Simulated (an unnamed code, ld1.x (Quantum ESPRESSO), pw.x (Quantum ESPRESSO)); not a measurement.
# From atom to crystal: PAW potential for Co

* Element: Co
* Generator: ld1.x (Quantum ESPRESSO) 7.5
* Type: PAW
* Functional: PBE
* Relativity: scalar-relativistic
* Frozen core: [Ar]
* Valence charge: 9
* Reference configuration: 3d7 4s2 4p0
* Partial waves: 4s (bound): rcut 2.15, rcutus 2.60 bohr; 4s channel at 0.95 Ry: rcut 2.15, rcutus 2.60 bohr; 4p (bound, empty): rcut 2.55, rcutus 3.05 bohr; 4p channel at 0.7 Ry: rcut 2.55, rcutus 3.05 bohr; 3d (bound): rcut 1.40, rcutus 1.75 bohr; 3d channel at 1.9 Ry: rcut 1.40, rcutus 1.75 bohr
* Local potential: all-electron potential smoothed inside 2.85 bohr (lloc = -1)
* Core correction: Bessel-smoothed model core inside 1.10 bohr
* Augmentation charge: PSQ, inside the norm-conserving radii

Atomic tests: cutoffs needed: 35 Ry and 55 Ry (the cutoffs (Ry, on a coarse ladder) from which the occupation-weighted sum of valence levels, in a spherical-Bessel basis at the reference potential, stays within 10 and 1 mRy of its value at 400 Ry); ghost test: no extra level below or beside the all-electron valence levels (s, p, d, f tested) (spherical-Bessel basis up to 400 Ry, 20 bohr box); largest excitation error: -260 meV (all-electron minus pseudo) for 3d6 4s0 4p0, out of 7 test configurations.

Crystal test: fcc Co in pw.x 7.5, no spin, 16³ k-points, Fermi–Dirac smearing 0.01 Ry, cutoffs 70/560 Ry. The reference is all-electron LAPW (unnamed code) with the same functional, mesh and smearing; V0 and B0 come from Birch–Murnaghan fits to the pressures at five volumes. Errors are pseudo minus all-electron; Δ is the rms difference of the E(V) curves that follow from these fits, minima aligned, over ±6 % about the mean V0. Mesh and smearing are coarse, so the numbers serve the comparison and aren't converged zero-temperature values; the lattice is a test structure that the element need not adopt. Spin polarisation and strong correlation are left out, which matters for this element.

All-electron: a0 = 3.461 Å (V0 = 10.36 Å³/atom), B0 = 248.3 GPa.

Problem. How far does the potential miss the all-electron equation of state?

Solution. mean pressure error (GPa): +15.05. The pressure does not cross zero within the volumes sampled, so no fit is given. The largest radius (3.05 bohr) exceeds half the bond length (2.31 bohr), so the spheres overlap, which is one possible source of error among others. This is a poor potential for the solid.

```tsv
V (Å³/atom)	P all-electron (GPa)	P pseudo (GPa)
9.863	13.76	32.31
10.122	6.11	22.65
10.382	-0.50	14.32
10.642	-6.23	7.10
10.901	-11.17	0.83
```

Problem. At the middle volume, how do free energy and pressure move when the wave cutoff is lowered (ecutrho held at 560 Ry)?

Solution.

```json
{"cutoff (Ry)": "32", "shift of F (meV/atom)": "+174.0", "shift of P (GPa)": "-21.96"}
{"cutoff (Ry)": "42", "shift of F (meV/atom)": "+52.5", "shift of P (GPa)": "-0.79"}
{"cutoff (Ry)": "56", "shift of F (meV/atom)": "+4.2", "shift of P (GPa)": "-0.67"}
```

The run at the middle volume (145 k-points, 7 iterations) took about 16 s on one core of a shared host (Neoverse-V1, 32 threads, 247 GiB, load 29).
